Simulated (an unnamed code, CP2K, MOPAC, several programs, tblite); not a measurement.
Energy against volume for CaF₂ in the fluorite structure, at fixed shape and fractional coordinates, computed by several methods (PBE and r2SCAN, where shown, with plane waves in the unnamed code); the cell shown is that of r2SCAN. It is cubic, Fm-3m (No. 225); conventional cell a = 5.439 Å, 13.41 Å³ an atom. Ca has 8 F at 2.36 Å; F has 4 Ca at 2.36 Å. No spin polarisation and no zero-point or thermal motion. Energies count from each curve's lowest point; fits are third-order Birch-Murnaghan.

```cif
data_structure
_symmetry_space_group_name_H-M 'P 1'
_symmetry_Int_Tables_number 1
_cell_length_a 3.8461
_cell_length_b 3.8461
_cell_length_c 3.8461
_cell_angle_alpha 60.000
_cell_angle_beta 60.000
_cell_angle_gamma 60.000
_cell_volume 40.23
loop_
_atom_site_label
_atom_site_type_symbol
_atom_site_fract_x
_atom_site_fract_y
_atom_site_fract_z
_atom_site_occupancy
Ca1 Ca 0.00000 0.00000 0.00000 1
F1 F 0.25000 0.25000 0.25000 1
F2 F 0.75000 0.75000 0.75000 1
```

Question: PBE, on the shape of its own relaxed cell, gives
```tsv
V (Å³/atom)	E (meV/atom)
13.103	14.00
13.521	3.34
13.939	0.00
14.357	2.76
14.775	10.76
```
What equilibrium volume and bulk modulus follow?

Answer: V₀ = 13.95 Å³ an atom and B₀ = 78 GPa.

GFN2-xTB (tblite), on the shape of the cell shown, as a cluster of 96 atoms at the zone centre:
```
V (Å³/atom)  E (meV/atom)
     11.801          0.00
     12.605         47.77
     13.410         96.23
     14.214        143.37
     15.019        188.25
```
The lowest point is an end point, so the minimum isn't bracketed.

GFN1-xTB (tblite), on the shape of the cell shown, as a cluster of 96 atoms at the zone centre:
```tsv
V (Å³/atom)	E (meV/atom)
11.801	0.00
12.605	20.98
13.410	53.92
14.214	94.00
15.019	138.58
```
This method gives a far smaller gap than DFT, or none.
The lowest point is an end point, so the minimum isn't bracketed.

PM7 (MOPAC), on the shape of the cell shown, as a cluster of 96 atoms at the zone centre:
```tsv
V (Å³/atom)	E (meV/atom)
11.801	0.00
12.605	64.61
13.410	154.33
14.214	246.61
15.019	338.97
```
This method gives a far smaller gap than DFT, or none.
The lowest point is an end point, so the minimum isn't bracketed.

Question: PBE/DZVP (CP2K), on the shape of the cell shown, gives
```csv
V (Å³/atom),E (meV/atom)
11.801,137.07
12.605,53.78
13.410,12.26
14.214,0.00
15.019,9.79
```
What equilibrium volume and bulk modulus follow?

Answer: V₀ = 14.22 Å³ an atom and B₀ = 75 GPa.

Wall-clock times, where recorded: PBE single point in the unnamed code (5 runs, 3 atoms), 0.77 to 1 s each on 2 threads. They ran on Intel Xeon Platinum 8259CL (Skylake/Cascade Lake). The hosts were shared with other jobs. The unnamed code was a development build.
